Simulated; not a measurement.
# 7 guesses for Mg2BeS3 and where they end

Method: DFT PBE, scalar-relativistic, plane waves, PAW. Settings: cutoff 420 eV, Γ-centred meshes spaced at most about 0.3 Å⁻¹, and about 0.25 Å⁻¹ or finer for metals (2π included), Gaussian smearing. No spin polarisation in the final relaxations.

Each guess was relaxed in cell and atoms at zero pressure, within the symmetry of its start. These are static total energies at zero pressure. Coordination counts S atoms around Be and Mg (those within 1.25 times the shortest such distance or 1.15 times the sum of covalent radii, 1.27 where that leaves under three; a plus sign parts nearer from farther groups; the shortest distance is added where it exceeds 1.18 times the sum of covalent radii; a slash parts the counts of unlike sites).

| guess | made from | start group | V start (Å³/atom) | end group | V end (Å³/atom) | coordination at the end | gap on mesh (eV) | E over the lowest end (meV/atom) |
| --- | --- | --- | --- | --- | --- | --- | --- | --- |
| 1 | Nd2In3Ni type | Pmm2 | 19.7 | Pmm2 | 25.5 | Mg 4/4+2, Be 3 | 0.42 | 128 |
| 2 | InSn2Te3 type | P-3m1 | 19.1 | P-3m1 | 16.0 | Mg 6, Be 6 from 2.4 Å | 2.16 | 0 |
| 3 | LaGa2Pt3 type | P6/mmm | 17.6 | P6/mmm | 21.3 | Mg 6, Be 12 from 3.7 Å | 0 | 1068 |
| 4 | Sr2Si3Ni type | P-6m2 | 21.6 | P-6m2 | 17.4 | Mg 9, Be 3 from 2.4 Å | 0 | 1130 |
| 5 | random cell | P6/mmm | 39.8 | ? | ? | ? | ? | ? |
| 6 | Dy2Al3Co type | R-3m | 19.4 | R-3m | 19.4 | Mg 3, Be 6 from 2.4 Å | 0 | 640 |
| 7 | Ti2CuSb3 type | P-4m2 | 17.0 | P-4m2 | 23.3 | Mg 5, Be 4 from 2.4 Å | 0.27 | 269 |

Guess 5 as it starts:

```cif
data_structure
_symmetry_space_group_name_H-M 'P6/mmm'
_symmetry_Int_Tables_number 191
_cell_length_a 6.5163
_cell_length_b 6.5163
_cell_length_c 6.4955
_cell_angle_alpha 90.000
_cell_angle_beta 90.000
_cell_angle_gamma 120.000
_cell_volume 238.86
loop_
_atom_site_label
_atom_site_type_symbol
_atom_site_symmetry_multiplicity
_atom_site_Wyckoff_symbol
_atom_site_fract_x
_atom_site_fract_y
_atom_site_fract_z
_atom_site_occupancy
Mg1 Mg 2 d 0.33333 0.66667 0.50000 1
Be1 Be 1 a 0.00000 0.00000 0.00000 1
S1 S 2 e 0.00000 0.00000 0.35714 1
S2 S 1 b 0.00000 0.00000 0.50000 1
```

Task: Predict the end of this guess and its energy over the lowest end.

Result: It ends in space group P6/mmm (No. 191), with a = 4.978 Å, c = 8.346 Å, 29.8 Å³/atom and no gap. It lies 1.26 eV/atom over the lowest end, above guess 4 and so the highest of the set. Counting S atoms around Be and Mg, this end has Mg 3, Be 2 and the lowest (guess 2) has Mg 6, Be 6 from 2.4 Å. This end holds S–S units of three or more atoms (shortest 2.31 Å); in the lowest (guess 2) the shortest S–S distance is 3.26 Å.

```
Mg Be S
1.0
     4.97763    0.00000    0.00000
    -2.48882    4.31075    0.00000
     0.00000    0.00000    8.34580
Mg Be S
2 1 3
Direct
  0.33333 0.66667 0.50000
  0.66667 0.33333 0.50000
  0.00000 0.00000 0.00000
  0.00000 0.00000 0.22340
  0.00000 0.00000 0.77660
  0.00000 0.00000 0.50000
```

The zero of energy is the elements' standard structures at the same level; no fitted shifts are applied.

Task: Is the lowest end bound against the elements?

Result: Yes: its formation energy is −1.080 eV/atom. Whether it is stable depends on the other phases of the system, which aren't compared here.

Weakly bound directions are ill-defined at this level, which has no dispersion term (Pmm2, P-4m2), and this can change margins and order among such cells. Kohn–Sham gaps at this level usually fall short of measured ones. Be atoms have no neighbour within bonding distance in P6/mmm at 21.3 Å³/atom, so such a cell has in effect fallen apart. A magnetic state wasn't ruled out in cells without spin, among them P6/mmm at 21.3 Å³/atom. The reference form of S is held partly by dispersion forces, which this level lacks. Cells relaxed within their symmetry can be saddle points. A lower structure may well exist outside this small set. Some candidate types were left out of the draw beforehand, so a known form may be missing.

Timing: 7 of the runs behind this (PBE cell relaxation; inputs of 6 atoms) took 33 s to 6.5 min of wall time each (median 84 s), on one thread of Arm Neoverse V1. Launch command: `dft run input.yaml --threads 1 --pin off --max-ram 2560MiB --backend cpu --events-out ev --progress --plain --runs-dir out`. The hosts were shared, and the program was a development build.
